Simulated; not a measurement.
Computed with DFT PBE, scalar-relativistic, plane waves, PAW. Settings: cutoff 420 eV, Γ-centred meshes spaced at most about 0.3 Å⁻¹, and about 0.25 Å⁻¹ or finer for metals (2π included), Gaussian smearing. No spin polarisation.

Temperature and zero-point effects are left out.

Two forms of Cd3Te were relaxed alike.

A.

```
CELL_PARAMETERS angstrom
2.12820 -2.71137 0.00000
2.12820 2.71137 0.00000
0.00000 0.00000 9.03221
ATOMIC_POSITIONS crystal
Cd 0.50000 0.50000 0.73518
Cd 0.00000 0.00000 0.50000
Cd 0.50000 0.50000 0.26482
Te 0.00000 0.00000 0.00000
```

B.

```
CELL_PARAMETERS angstrom
4.69299 0.00000 0.00000
0.00000 4.69299 0.00000
0.00000 0.00000 4.69299
ATOMIC_POSITIONS crystal
Cd 0.50000 0.50000 0.00000
Cd 0.50000 0.00000 0.50000
Cd 0.00000 0.50000 0.50000
Te 0.00000 0.00000 0.00000
```

**Question.** Which would you expect to be lower, and how large is the difference?

**Answer.** They are level within the accuracy (5 meV/atom apart, with A the lower in these runs). A has space group Cmmm (No. 65), 26.1 Å³/atom and no gap on its mesh; B has the Cu3Au (L1_2) type, space group Pm-3m (No. 221), 25.8 Å³/atom and no gap. Counting Cd atoms around Te (those within 1.25 times the shortest such distance or 1.15 times the sum of covalent radii, 1.27 where that leaves under three; a plus sign parts nearer from farther groups), A has Te 4+4 and B has Te 12. Even the lower one lies +0.06 eV/atom against the reference forms of the elements (uncorrected), so neither is stable at this level. Both come from invented guesses. The lowest form computed isn't among them: it has space group R-3c (No. 167), 27.8 Å³/atom and lies 94 meV/atom below the best shown.

For metals, differences of a few meV/atom aren't resolved. These runs have no spin–orbit coupling, which can matter for Te. Cells relaxed within their symmetry can be saddle points. Some candidate types were left out of the draw beforehand, so a known form may be missing.
